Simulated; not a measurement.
The elements of this relaxed trial crystal are hidden behind letters.

```
lattice vectors (Å)
   2.9057    0.0000    0.0000
   0.0000    2.9057    0.0000
   0.0000    0.0000    8.3562
fractional positions
X 0.5000 0.5000 0.5000
Z 0.0000 0.0000 0.7563
Z 0.5000 0.5000 0.0000
Z 0.0000 0.0000 0.2437
Q 0.0000 0.0000 0.0000
Q 0.5000 0.5000 0.2409
Q 0.0000 0.0000 0.5000
Q 0.5000 0.5000 0.7591
```

Theory: DFT PBE, scalar-relativistic, plane waves, PAW. The final run on the 8-atom cell used 420 eV, a Γ-centred 14×14×6 mesh, 0.10 eV smearing and no spin polarisation.

- Space group: P4/mmm (No. 123)
- Conventional cell: a = 2.906 Å, c = 8.356 Å
- Volume per atom: 8.82 Å³
- Density: 4.35 g/cm³
- Energy over the elements: −1.23 eV/atom
- Gap on the 14×14×6 mesh of the 8-atom cell: 0 eV (a metal)

Energies are uncorrected and count from the elements' standard states at the same level.

Task: X is a d-block element of period 4, Z is a p-block element of period 3 and Q is a p-block element of period 2. Which elements are they?

Result: X = Ti, Z = Al, Q = N, so the formula is TiAl3N4. Density times volume gives a mean mass of 4.35 × 8.82/1.6605 = 23.1 u per atom, and this set has 23.1 u. Around Ti lie 6 N at 2.05–2.16 Å, 4 Ti at 2.91 Å and 8 Al at 2.97 Å; around Al on a site of symmetry 4mm lie 6 N at 2.04–2.14 Å, 8 Al at 2.89–2.91 Å and 4 Ti at 2.97 Å; N on a site of symmetry 4/mmm is surrounded by 6 Al at 2.04–2.05 Å; 3 more sites not described. Other sets within the hints have nearly the same mass, so mass alone doesn't settle it; this one was computed.

A structure relaxed within its symmetry needn't be a true minimum.

Wall-clock times with 8 atoms in the input, where recorded: PBE single point, 48 s; PBE cell relaxation (2 runs), 4.5 to 5.4 min each. They ran on one thread of Intel Xeon at 2.5 GHz (Skylake/Cascade Lake). Launch command: `dft run input.yaml --threads 1 --pin off --max-ram 2560MiB --backend cpu --events-out ev --progress --plain --runs-dir out`. Each time covers all that its run computed. The hosts were shared with other jobs. The program was a development build.
